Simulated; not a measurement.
Theory: DFT PBE, scalar-relativistic, plane waves, PAW. Settings: cutoff 420 eV, Γ-centred meshes spaced at most about 0.3 Å⁻¹, and about 0.25 Å⁻¹ or finer for metals (2π included), Gaussian smearing. No spin polarisation.

These are static total energies at zero pressure.

Two forms of AlIn₃Sb₂N₂ were relaxed alike.

A.

```
CELL_PARAMETERS angstrom
3.29104 0.00000 0.00000
-1.64552 2.85012 0.00000
0.00000 0.00000 17.76847
ATOMIC_POSITIONS crystal
Al 0.00000 0.00000 0.57563
In 0.66667 0.33333 0.38339
In 0.66667 0.33333 0.07049
In 0.00000 0.00000 0.91313
Sb 0.00000 0.00000 0.22301
Sb 0.66667 0.33333 0.77214
N 0.33333 0.66667 0.57478
N 0.33333 0.66667 0.98745
```

B.

```
CELL_PARAMETERS angstrom
3.29853 0.00000 0.00000
-1.64926 2.85661 0.00000
0.00000 0.00000 18.07467
ATOMIC_POSITIONS crystal
Al 0.33333 0.66667 0.02300
In 0.66667 0.33333 0.86781
In 0.33333 0.66667 0.52695
In 0.66667 0.33333 0.17752
Sb 0.33333 0.66667 0.69665
Sb 0.66667 0.33333 0.33794
N 0.66667 0.33333 0.99315
N 0.33333 0.66667 0.12698
```

Task: Which is lower in energy, and by how much?

Result: B is lower, by 173 meV/atom. A has space group P3m1 (No. 156), 20.8 Å³/atom and no gap on its mesh; B has space group P3m1 (No. 156), 21.3 Å³/atom and no gap. Counting N or Sb atoms around Al and In (for each partner element, those within 1.25 times its shortest distance or 1.15 times the sum of covalent radii, where it is the nearest in units of that sum or under 1.3; a plus sign parts groups by distance over the sum of covalent radii; the shortest distance is added where it exceeds 1.18 times the sum of covalent radii; a slash parts the counts of unlike sites), A has Al 3, In 3 from 3.4 Å/6 and B has Al 4, In 1/1+3/4. In A, Al is surrounded by 3 N at 1.90 Å, 6 Al at 3.29 Å, 3 N at 3.80 Å and 3 In at 3.91 Å; In on its first site has 6 In at 3.29 Å, 3 Sb at 3.43 Å, 3 N at 3.90 Å and 3 Al at 3.91 Å; Sb on its first site is surrounded by 6 Sb at 3.29 Å and 6 In at 3.31–3.43 Å; around N on its first site lie 3 Al at 1.90 Å, 6 N at 3.29 Å, 3 Al at 3.80 Å and 3 In at 3.90 Å; 4 more sites not described. In B, Al is surrounded by 4 N at 1.88–1.98 Å; In on its first site is surrounded by 1 N at 2.27 Å, 6 In at 3.30 Å, 3 Al at 3.39 Å and 3 Sb at 3.63 Å; Sb on its first site has 1 In at 3.07 Å, 6 Sb at 3.30 Å and 3 In at 3.63 Å; N on its first site is surrounded by 3 Al at 1.98 Å and 1 In at 2.27 Å; 4 more sites not described. Both come from invented guesses.

No dispersion correction is applied, so the spacing and binding between layers, chains or molecules are poorly described (P3m1 at 20.8 Å³/atom, P3m1 at 21.3 Å³/atom), and this can change margins and order among such cells. These runs have no spin–orbit coupling, which can matter for Sb. Cells relaxed within their symmetry can be saddle points.
